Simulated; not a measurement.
**Energy ranking of SbSeBr3 structures**

Computed with DFT PBE, scalar-relativistic, plane waves, PAW. All cells share a 420 eV cutoff and Γ-centred k meshes spaced at most about 0.3 Å⁻¹ (about 0.25 or finer for metals, 2π included). No spin polarisation.

Formation energies are uncorrected and refer to the elements' standard structures at the same level. The references include crystalline Br.

Temperature and zero-point effects are left out. Larger cells and other orderings weren't all tried, so the list isn't exhaustive. No dispersion correction is applied, so the spacing and binding between layers, chains or molecules are poorly described (Cmmm), and this can change margins and order among such cells. Spin–orbit coupling, which can matter for Sb, is left out. Kohn–Sham gaps at this level usually fall short of measured ones. The missing spin–orbit coupling can work the other way here. The zero gap of Pm-3m at 34.7 Å³/atom, Pm-3m at 30.8 Å³/atom, P-6m2, I-4m2 may come from the functional, which often closes small gaps. The reference forms of Br and Se are held partly by dispersion forces, which this level lacks.

Invented guesses were relaxed alike, and ends that match in structure were merged. ΔE counts from the first row. Coordination counts Br atoms around Sb and Se (those within 1.25 times the shortest such distance or 1.15 times the sum of covalent radii; the shortest distance is added where it is long for a bond). The ends were matched against large subsets of the Crystallography Open Database and the Materials Project, so a missing match doesn't prove that a structure is unreported.

| # | reached from | type and space group | atoms | Å³/atom | coordination | ΔE (meV/atom) | gap on mesh (eV) | in databases |
| --- | --- | --- | --- | --- | --- | --- | --- | --- |
| 1 | MnTlF3 type (R3m) | R3m (No. 160) | 5 | 62.4 | Sb 3, Se 3 from 3.1 Å | 0 | 0.13 | no match |
| 2 | random cell | cubic perovskite, Pm-3m (No. 221) | 5 | 34.7 | Sb 6, Se 12 from 3.9 Å | 486 | 0.00 | no match |
| 3 | random cell | Cmmm (No. 65) | 5 | 44.3 | Sb 4 from 3.8 Å, Se 2 | 572 | 0.00 | no match |
| 4 | Ca3AuN type (Pm-3m) | cubic perovskite, Pm-3m (No. 221) | 5 | 30.8 | Sb 12 from 3.8 Å, Se 6 | 634 | 0.00 | no match |
| 5 | random cell | P-6m2 (No. 187) | 5 | 32.0 | Sb 2 from 3.5 Å, Se 2 from 3.5 Å | 672 | 0.00 | no match |
| 6 | random cell | I-4m2 (No. 119) | 5 | 31.2 | Sb 4 from 3.1 Å, Se 2 | 693 | 0.00 | no match |

The lowest: Space group R3m (No. 160), trigonal, a = 9.372 Å, c = 12.306 Å. Sb has 1 Se at 2.48 Å and 3 Br at 2.56 Å; Se is surrounded by 1 Sb at 2.48 Å and 3 Br at 3.10 Å; Br is surrounded by 1 Sb at 2.56 Å and 1 Se at 3.10 Å. Its energy over the elements is −0.287 eV/atom. Whether it is stable depends on the other phases of the system, which aren't compared here. An observed structure of this formula, if there is one, may be missing.

```xyz
5
Lattice="4.6862 2.7056 4.1020 -4.6862 2.7056 4.1020 0.0000 -5.4111 4.1020" Properties=species:S:1:pos:R:3 pbc="T T T"
Sb    0.0000    0.0000    8.7146
Se    0.0000    0.0000    6.2339
Br    2.6118   -1.5079    5.5138
Br    0.0000    3.0158    5.5138
Br   -2.6118   -1.5079    5.5138
```

The second: Space group Pm-3m (No. 221), cubic, a = 5.578 Å. Sb is surrounded by 6 Br at 2.79 Å; Se is surrounded by 12 Br at 3.94 Å (long contacts); around Br lie 2 Sb at 2.79 Å, 4 Se at 3.94 Å and 8 Br at 3.94 Å. The shortest distance is 2.48 Å (Sb–Se) in the first and 2.79 Å (Sb–Br) in the second. Cells relaxed within their symmetry can be saddle points. Some candidate types were left out of the draw beforehand, so a known form may be missing.
